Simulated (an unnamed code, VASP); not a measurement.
# Al27N26 (V_N): VASP beside the unnamed code

Aim: how closely do two programs agree when they are given the same cell, functional and k mesh? The cell is taken from a series of runs on this material, whose earlier steps may have relaxed, scaled, displaced or heated it; both programs get it as it stands.

Calculated with the unnamed code; plane waves, with VASP 6.6.1 beside it; r2SCAN.

## Step 1: Set-up

The cell holds 53 atoms: 27 Al and 26 N. Cell: a = 9.269 Å, b = 9.269 Å, c = 9.269 Å, α = 60.0°, β = 60.0°, γ = 60.0°. It derives from AlN (AlN (F-43m)). Nearest the centre at fractional (0.417, 0.417, 0.417): Al17 at 1.80 Å, Al15 at 1.83 Å, Al23 at 1.84 Å, Al14 at 1.88 Å, N33 at 3.02 Å, N43 at 3.03 Å, N48 at 3.03 Å, N38 at 3.04 Å.

As a file:

```
Al N
1.0
     0.00000    6.55419    6.55419
     6.55419    0.00000    6.55419
     6.55419    6.55419    0.00000
Al N
27 26
Direct
  0.00031 0.99941 0.99927
  0.00076 0.99926 0.33253
  0.99934 0.00021 0.66637
  0.00065 0.33283 0.99960
  0.00127 0.33241 0.33211
  0.00133 0.33313 0.66593
  0.00093 0.66672 0.99988
  0.00285 0.66446 0.33397
  0.00127 0.66604 0.66748
  0.33357 0.99926 0.99972
  0.33375 0.99865 0.33270
  0.33202 0.00196 0.66461
  0.33316 0.33241 0.00023
  0.32494 0.35413 0.32390
  0.35824 0.32801 0.65792
  0.33502 0.66446 0.00181
  0.32888 0.65390 0.32784
  0.33321 0.66708 0.66589
  0.66741 0.00021 0.99829
  0.66566 0.00196 0.33097
  0.66449 0.00452 0.66344
  0.66697 0.33313 0.00029
  0.65897 0.32801 0.35720
  0.66449 0.33475 0.66344
  0.66852 0.66604 0.00023
  0.66693 0.66708 0.33217
  0.66699 0.66724 0.66594
  0.08396 0.08294 0.08292
  0.08418 0.08263 0.41600
  0.08265 0.08336 0.74982
  0.08391 0.41640 0.08287
  0.07661 0.41516 0.41916
  0.09269 0.41527 0.74479
  0.08417 0.75027 0.08312
  0.07924 0.75239 0.42117
  0.08348 0.75093 0.75070
  0.41705 0.08263 0.08313
  0.41454 0.09171 0.41349
  0.41376 0.07877 0.75295
  0.42021 0.41516 0.07557
  0.41483 0.42097 0.75635
  0.42222 0.75239 0.07820
  0.41563 0.74483 0.41459
  0.41675 0.75204 0.74803
  0.75086 0.08336 0.08161
  0.75400 0.07877 0.41271
  0.75056 0.08380 0.74951
  0.74584 0.41527 0.09165
  0.75739 0.42097 0.41379
  0.75135 0.41696 0.75030
  0.75174 0.75093 0.08243
  0.74908 0.75204 0.41570
  0.75129 0.75027 0.75024
```

## Step 2: unnamed code: single point, r2SCAN

The unnamed code runs on its PAW soft_1 files.

A single point takes one fixed geometry, so differences don't come from the geometry; what else differs is listed under the comparison.

Contents of input.yaml:

```yaml
crystal:
  checkpoint: "../qm1.relax.run"
  host: checkpoint
basis:
  ecutwfc: 500
  xc_grid: 2
hamiltonian:
  xc: r2scan
  pseudopotentials: { kind: paw, paw: { folder: soft_1 } }
kpoints:
  mp_grid: { grid: [2, 2, 2], shift: [0.5, 0.5, 0.5] }
scf:
  occupations: { method: fermi_dirac, width: 0.01 }
  max_iter: 80
output:
  forces: true
  eigenvalues: true
  charged_corrections: { defect_position: [0.416667, 0.416667, 0.416667] }
checkpoint:
  read: "../qm1.relax.run"
  write: "../qm1.point_neutral.run"
  compress: false
  write_wavefunctions: false
  write_every: 100000
magnetization:
  spin_polarized: true
  initial_magnetization: 1
  spin_locking: { lock_magnetization: hard }
```

Run with:

```bash
dft run input.yaml --threads 4 --pin off --max-ram 7536MiB --backend cpu --events-out ev --progress --plain --runs-dir out
```

Numbers of over 12 decimals in the logs are rounded to 6 here.

What it wrote:

```text
Warning: This run holds its total moment fixed (magnetization.spin_locking.lock_magnetization: hard) and mixes its density by anderson or broyden (scf.mixing.algorithm, typed or taken by auto). Slabs with a fixed moment have converged under broyden above another state at the same moment, at the default mixing steps and at smaller ones, and under scf.lower_state_search: standard, light or off a state that such a mixer [...]
checkpoint.read: neither the saved density nor the saved orbitals are used: the state is of another total charge, and does not settle where this run's electrons and spins go. The run starts from its atoms. Which states do: the manual's quickstart, A charge series.
crystal.checkpoint: the structure is that of <dir>, a `relax` run, at its step 9: its result, under r2scan at a charge of -1 e; 53 atoms read, 0 with a starting moment; this deck's charge is 0 e; no density is read with it (checkpoint.read); crystal.structure_sha256 for this input is
Engine: dft, x86_64-unknown-linux-gnu
Pseudopotentials: kind: paw
Pseudopotential: Al, paw, valence charge 3, recommended cutoff 500 eV (meta_gga), soft_1/Al.paw
Pseudopotential: N, paw, valence charge 5, recommended cutoff 500 eV (meta_gga), soft_1/N.paw
Functional definition: r2SCAN
  parameter k0 = 0.174
  parameter k1 = 0.065
  parameter a1 = 4.9479
  exchange = r2scan_x(k0 = k0, k1 = k1, a1 = a1)
  correlation = r2scan_c
Crystal: 53 atoms, lattice volume = 563.102 Å³
Basis set: ecut = 500 eV, 14331 PW (Γ), exchange–correlation on 144×144×144 points (8 copies of the dense FFT grid, shifted against one another)
Bands: 159, of which v1, the nominal top of the filled ones, is band 106 counted from 1 (105 counted from 0)
Symmetry: 1 space group operations
Space group: P1 (ITA 1), of the structure as read, at distance tolerance 8.3e-5 Å
Magnetic group: BNS 1.1 (UNI 1), of the structure as read, at distance tolerance 8.3e-5 Å
k-points: 4 of 8 (time reversal used)
Non-local potential: Al, projectors of the file, l = 0: 2, l = 1: 2, l = 2: 1
Non-local potential: N, projectors of the file, l = 0: 2, l = 1: 2, l = 2: 1
PAW form: soft (Blöchl's): semilocal exchange-correlation on the pseudo side does not see the compensation charge
PAW frozen core: Al, regenerated for the run's functional (the file was generated under x = pbe(κ = 0.804, μ = 0.219515), c = pbe(β = 0.066725))
PAW frozen core: N, regenerated for the run's functional (the file was generated under x = pbe(κ = 0.804, μ = 0.219515), c = pbe(β = 0.066725))
PAW one-centre angular grid: Al, 302 points (default); XC on 160 Gauss nodes
PAW one-centre angular grid: N, 302 points (default); XC on 160 Gauss nodes
Initial density: superposition of atomic densities (chi_scale 0.1, normalization cell, long waves kept (reshape's long-wave potential 0.20 eV rms))
Starting moments: Σ|m| = 1 μB on 53 of 53 sites
Initial wavefunctions: pseudopotential atomic-orbital guess
Functional: x = r2scan, c = r2scan; τ floored in thin density (d = 2e-4 eV/Å³)
SCF iter   1: F=—  HF=-24701.761660 eV  |F-HF|=—  |Δ(HF+E_count)|=         —  Δρ=6.57e-2 (↑6.50e-2 ↓6.57e-2)  dr2=1.20e2  dr2_τ=3.47e0  dr2_m=6.44e-2  M=1.000 μB ∫|m|=1.006 μB  β_m=1.20  ethr=3.10e-3  ⟨swp⟩=6.0  Hψ=5436  notcnv=0  defer=182
preconditioner: auto → Resta (q_TF=auto, 2.317 Å⁻¹)  ε∞=3.3  [insulator: Δε(μ)=1.209 eV  Ē_g=15.000 eV  σ=0.010 eV  W_gap=1.00  n_scr=112 (ndim 8)  ℏωp=22.7 eV  f_vac=0.000  D(μ)=0.00/eV (n_scr^D=0)  ε∞_Penn≈3.3]
spin=Collinear: Resta preconditioning applied to the charge; magnetization (m = ρ↑ − ρ↓) channel mixes plain (no charge-response kernel on spin).
SCF iter   2: F=—  HF=-24678.882496 eV  |F-HF|=—  |Δ(HF+E_count)|=    2.29e1  Δρ=3.36e-2 (↑3.36e-2 ↓3.34e-2)  dr2=3.14e1  dr2_τ=2.74e-1  dr2_m=2.78e-3  M=1.000 μB ∫|m|=1.177 μB  β_m=1.20  ethr=3.10e-3  ⟨swp⟩=3.0  Hψ=2382  notcnv=0  defer=391  κ⁻¹=1.0e0(r=1)
SCF iter   3: F=—  HF=-24675.601894 eV  |F-HF|=—  |Δ(HF+E_count)|=    3.28e0  Δρ=1.72e-2 (↑1.72e-2 ↓1.72e-2)  dr2=4.16e0  dr2_τ=4.29e-2  dr2_m=5.83e-4  M=1.000 μB ∫|m|=1.311 μB  β_m=1.20  ethr=3.10e-3  ⟨swp⟩=2.8  Hψ=2070  notcnv=0  defer=388  κ⁻¹=5.9e-2(r=2)
SCF iter   4: F=—  HF=-24676.060189 eV  |F-HF|=—  |Δ(HF+E_count)|=   4.58e-1  Δρ=1.14e-2 (↑1.14e-2 ↓1.14e-2)  dr2=1.51e0  dr2_τ=2.09e-2  dr2_m=1.60e-4  M=1.000 μB ∫|m|=1.306 μB  β_m=1.20  ethr=1.97e-3  ⟨swp⟩=2.0  Hψ=1497  notcnv=0  defer=388  κ⁻¹=6.1e-3(r=3)
[...]
atom   2  N     -0.06838984     0.00203433    -0.06993779
  atom   3  Al     0.00199638     0.02325413     0.33042716
  atom   4  N      0.05537519    -0.07548119    -0.08137117
  atom   5  Al    -0.04604170     0.12087767     0.12736710
  atom   6  N     -0.03383197    -0.04448360     0.02312673
  atom   7  Al     0.00573299     0.02703430     0.00266861
  atom   8  N      0.02252081     0.01941119     0.02141701
  atom   9  Al    -0.43913730     0.04425675     0.01808604
  atom  10  N      0.03217543     0.24170660     0.89727892
  atom  11  Al     0.23550756     0.24563606    -0.19168077
  atom  12  N     -0.26195618     0.03997999     0.17623382
  atom  13  Al    -0.01308052    -0.02827366    -0.01368837
  atom  14  N     -0.07105550     0.39948533    -0.07210235
  atom  15  Al     0.51982328    -0.61514307    -0.23982242
  atom  16  N     -0.94475928    -0.07320248    -0.04254318
  atom  17  Al     0.20237964     0.15532984    -0.12062270
  atom  18  N     -0.09819709    -0.03618819    -0.03545275
  atom  19  Al     0.33037151     0.02501336     0.00053113
  atom  20  N     -0.08066543    -0.07523363     0.05579487
  atom  21  Al     0.01605607    -0.07786808     0.01603722
  atom  22  N      0.23095107    -0.08279199     0.23224160
  atom  23  Al    -0.08770384    -0.05747126    -0.16525135
  atom  24  N     -0.05794875     0.02875070     0.91472697
  atom  25  Al     0.01803605     0.04584412    -0.44023146
[...]
atom  46  Al     0.50302993     0.89788881     0.50276719
  atom  47  N     -0.09730231    -0.12736681    -0.09560756
  atom  48  Al    -0.12013382     0.15711574     0.20102478
  atom  49  N     -0.03471437    -0.03565998    -0.09866020
  atom  50  Al     0.21163119    -0.16197493     0.32948457
  atom  51  N     -0.12295558     0.01711462    -0.00367890
  atom  52  Al     0.08616601     0.07143994     0.08324878
  atom  53  N     -0.01028759    -0.09879630    -0.00910158
  max |Σ_I F_I| component: 5.23e-3 eV/Å
--- Band table (eV; the first three rows and the last of 8) ---
  k-point 0 ↑: bands = [... 102 lower, 6.3482, 6.5370, 6.5391, 9.0920, 10.9049, 11.1615, 11.4877, 11.8446, ... 49 higher]
  k-point 1 ↑: bands = [... 102 lower, 6.3738, 6.5053, 6.5661, 9.0006, 10.6857, 10.8996, 11.2238, 11.5539, ... 49 higher]
  k-point 2 ↑: bands = [... 102 lower, 6.3580, 6.4894, 6.5469, 8.8248, 10.4283, 11.0976, 11.2796, 11.7912, ... 49 higher]
  k-point 3 ↓: bands = [... 102 lower, 6.3989, 6.5182, 6.7898, 10.3607, 10.8461, 10.9721, 11.1852, 11.9063, ... 49 higher]
```

Elapsed: 1.8 min, on 4 threads of Intel Xeon Platinum 8259CL at 2.50GHz (Skylake/Cascade Lake), shared host; peak memory 2.9 GiB.

In the SCF lines HF is the Harris–Foulkes energy and dr2 the Hartree energy of the density residual, in eV; the loop may stop once dr2 is under the threshold and the program's other checks hold. Hψ counts applications of the Hamiltonian.

## Step 3: VASP: single point, r2SCAN

The same cell, functional, mesh and smearing now go to VASP, with its own data sets.

Lines of VASP's logs that name or quote its potential files are left out.

Contents of INCAR:

```
SYSTEM = Al27N26
PREC = Accurate
ENCUT = 580
EDIFF = 1E-06
NELM = 200
ISMEAR = -1
SIGMA = 0.01
LREAL = Auto
ALGO = Normal
METAGGA = R2SCAN
LASPH = .TRUE.
NBANDS = 144
ISPIN = 2
MAGMOM = 0 0 0 -0 0 0 0 -0 0 0 -0 0 0 0.02 0.02 -0 0.02 0 0 0 -0 0 0.02 -0 0 0 0 0 0 0 0 0.03 -0 0 0.03 0 0 -0 0.03 0.03 0.04 0.03 -0 0 0 0.03 0 -0 0.04 0 0 0 0
LORBIT = 11
LWAVE = .FALSE.
LCHARG = .FALSE.
ISIF = 2
ISYM = 0
NUPDOWN = 1
GGA_COMPAT = .FALSE.
LMIXTAU = .TRUE.
KPAR = 4
```

Contents of POSCAR:

```
Al27N26
1.0
    0.0000000000      6.5541898631      6.5541898631
    6.5541898631      0.0000000000      6.5541898631
    6.5541898631      6.5541898631      0.0000000000
Al N
27 26
Direct
    0.0003112404      0.9994089656      0.9992662920
    0.0007633567      0.9992581632      0.3325294146
    0.9993399242      0.0002077350      0.6663698156
    0.0006485733      0.3328280082      0.9996036250
    0.0012745885      0.3324137402      0.3321109656
    0.0013320235      0.3331268028      0.6659280245
    0.0009268939      0.6667187247      0.9998819456
    0.0028543314      0.6644632259      0.3339738525
    0.0012720526      0.6660401720      0.6674754742
    0.3335743629      0.9992581632      0.9997184084
    0.3337460584      0.9986490373      0.3327011101
    0.3320153309      0.0019621568      0.6646147501
    0.3331559139      0.3324137402      0.0002296401
    0.3249406486      0.3541316156      0.3238957003
    0.3582433087      0.3280126315      0.6579232082
    0.3350188008      0.6644632259      0.0018093831
    0.3288822222      0.6538957241      0.3278372739
    0.3332144548      0.6670806270      0.6658875575
    0.6674147640      0.0002077350      0.9982949758
    0.6656596984      0.0019621568      0.3309703826
    0.6644873411      0.0045165241      0.6634423928
    0.6669729728      0.3331268028      0.0002870752
    0.6589681565      0.3280126315      0.3571983604
    0.6644883135      0.3347531791      0.6634433652
    0.6685204225      0.6660401720      0.0002271043
    0.6669325058      0.6670806270      0.3321695065
    0.6669852394      0.6672386475      0.6659402912
    0.0839615092      0.0829377028      0.0829165609
    0.0841773394      0.0826338963      0.4160009918
    0.0826549522      0.0833558934      0.7498194022
    0.0839139478      0.4164025559      0.0828689995
    0.0766138489      0.4151606192      0.4191639819
    0.0926921519      0.4152738692      0.7447943724
    0.0841676441      0.7502676764      0.0831226958
    0.0792440335      0.7523898361      0.4211704311
    0.0834757003      0.7509329108      0.7506990792
    0.4170459401      0.0826338963      0.0831323911
    0.4145384525      0.0917103898      0.4134935042
    0.4137577478      0.0787705295      0.7529539462
    0.4202089302      0.4151606192      0.0755689006
    0.4148302024      0.4209655893      0.7563490463
    0.4222153794      0.7523898361      0.0781990852
    0.4156314395      0.7448254176      0.4145864912
    0.4167450055      0.7520428901      0.7480311469
    0.7508643506      0.0833558934      0.0816100039
    0.7539988945      0.0787705295      0.4127127996
    0.7505567808      0.0837956866      0.7495118324
    0.7458393208      0.4152738692      0.0916472036
    0.7573939946      0.4209655893      0.4137852541
    0.7513466042      0.4169586907      0.7503016559
    0.7517440274      0.7509329108      0.0824307520
    0.7490760952      0.7520428901      0.4157000572
    0.7512880968      0.7502723126      0.7502431484
```

Contents of KPOINTS:

```
Points of the shifted mesh
8
Reciprocal
 0.2500000000  0.2500000000  0.2500000000 1
 0.2500000000  0.2500000000  0.7500000000 1
 0.2500000000  0.7500000000  0.2500000000 1
 0.2500000000  0.7500000000  0.7500000000 1
 0.7500000000  0.2500000000  0.2500000000 1
 0.7500000000  0.2500000000  0.7500000000 1
 0.7500000000  0.7500000000  0.2500000000 1
 0.7500000000  0.7500000000  0.7500000000 1
```

Potentials, in the order of the species: Al and N (PBE family, release 64).

Run with:

```bash
mpirun -np 8 vasp_std
```

What it wrote:

```text
[banner, memory and clock lines left out]
running    8 mpi-ranks, on    1 nodes
[...]
|                                                                             |
|           W    W    AA    RRRRR   N    N  II  N    N   GGGG   !!!           |
|           W    W   A  A   R    R  NN   N  II  NN   N  G    G  !!!           |
|           W    W  A    A  R    R  N N  N  II  N N  N  G       !!!           |
|           W WW W  AAAAAA  RRRRR   N  N N  II  N  N N  G  GGG   !            |
|           WW  WW  A    A  R   R   N   NN  II  N   NN  G    G                |
|           W    W  A    A  R    R  N    N  II  N    N   GGGG   !!!           |
|                                                                             |
|     For optimal performance we recommend to set                             |
|       NCORE = 2 up to number-of-cores-per-socket                            |
|     NCORE specifies how many cores store one orbital (NPAR=cpu/NCORE).      |
|     This setting can greatly improve the performance of VASP for DFT.       |
[...]
|                                                                             |
|     You enforced a specific xc type in the INCAR file but a different       |
|     [... a line on the potential file left out ...]
|     I HOPE YOU KNOW WHAT YOU ARE DOING!                                     |
|                                                                             |

 LDA part: xc-table for (None), standard interpolation
 POSCAR, INCAR and KPOINTS ok, starting setup
[...]
entering main loop
       N       E                     dE             d eps       ncg     rms          rms(c)
DAV:   1     0.840722454696E+03    0.84072E+03   -0.10720E+05  4608   0.149E+03
DAV:   2    -0.506680118616E+03   -0.13474E+04   -0.12812E+04  5776   0.296E+02
DAV:   3    -0.614228688281E+03   -0.10755E+03   -0.10662E+03  5568   0.904E+01
DAV:   4    -0.615889309136E+03   -0.16606E+01   -0.16559E+01  5384   0.119E+01
[...]
DAV:  22    -0.501827933741E+03    0.17150E-05   -0.13994E-06  3360   0.427E-03    0.289E-03
DAV:  23    -0.501827934864E+03   -0.11230E-05   -0.47685E-07  2792   0.316E-03    0.197E-03
DAV:  24    -0.501827934543E+03    0.32083E-06   -0.22360E-07  2688   0.150E-03
   1 F= -.50182793E+03 E0= -.50182793E+03  d E =-.354536E-11  mag=     1.0000
```

From OUTCAR (step 3):

```text
  FREE ENERGIE OF THE ION-ELECTRON SYSTEM (eV)
  ---------------------------------------------------
  free  energy   TOTEN  =      -501.8279345429 eV

  energy  without entropy=     -501.8279345429  energy(sigma->0) =     -501.82793454

 magnetization (x)
# of ion       s       p       d       tot
------------------------------------------
    1        0.000   0.000   0.000   0.000
    2        0.002   0.003   0.000   0.004
    3        0.000   0.000   0.000   0.000
    4       -0.000  -0.000   0.000  -0.001
    5        0.002   0.003   0.000   0.004
    6       -0.000  -0.000   0.000  -0.000
    7        0.000   0.000   0.000   0.000
    8       -0.001  -0.001   0.000  -0.002
    9       -0.000   0.000   0.000  -0.000
   10        0.002   0.003   0.000   0.004
   11       -0.000  -0.001   0.000  -0.001
   12       -0.000   0.000   0.000   0.000
   13        0.002   0.003   0.000   0.004
[...]
--------------------------------------------------
tot          0.096   0.317   0.000   0.413
```

The run ends at a pressure of -0.54 GPa, with forces up to 1.7 eV/Å.

## Step 4: Differences

Known differences besides the potentials themselves: VASP starts from the moments at which the unnamed code ended; VASP keeps PBE cores, the unnamed code makes them for the functional; the cutoff is 500 eV in the unnamed code and 580 eV in VASP (PREC = Accurate, projectors in real space). Total energies have different zeros and are not compared.

Compared:

```tsv
quantity	unnamed code	VASP	difference
total moment, fixed by the input (μB)	1.00	1.00	0.00
```

Forces on 8 of the 53 atoms, those with the largest forces and the largest differences (eV/Å; atoms numbered as in POSCAR):

```tsv
atom	unnamed code x, y, z	VASP x, y, z
Al7	-0.013, -0.028, -0.014	-0.005, -0.029, -0.008
Al14	-0.957, 0.394, -0.956	-0.960, 0.393, -0.961
Al15	0.958, -0.369, -1.336	0.959, -0.364, -1.339
Al17	1.126, 0.050, 1.127	1.131, 0.047, 1.133
Al23	-1.334, -0.369, 0.956	-1.341, -0.366, 0.962
Al24	0.503, 0.898, 0.503	0.502, 0.894, 0.503
N41	-1.050, -0.270, 0.173	-1.054, -0.273, 0.180
N49	0.171, -0.269, -1.051	0.179, -0.272, -1.054
```

The forces differ by 3.6 meV/Å r.m.s., which is 0.9 % of the r.m.s. force of 0.390 eV/Å (both taken over all components).

## Step 5: Results

```
r.m.s. force difference (single point, r2SCAN) : 0.92 % of the r.m.s. force
```

**Reading.** The r.m.s. force difference is 0.92 % of the r.m.s. force (single point, r2SCAN), within the 3 % picked in this series as the mark of a large difference. How closely two codes agree says nothing of how well the functional describes the real material.

[Lines on the potential files, build, host, timing and source positions are cut from VASP's logs without a mark.]

[Logs are printed without paths, hosts, clocks, repeated set-up lines and the standing remarks that a program may print on its own settings, such as how far it seeks lower states.]

[Hosts, paths, dates, database ids (printed as entryN), source tags and the programs' standing remarks are cut or masked in the printed files.]

[VASP runs that did not converge can be left out without a line of their own.]
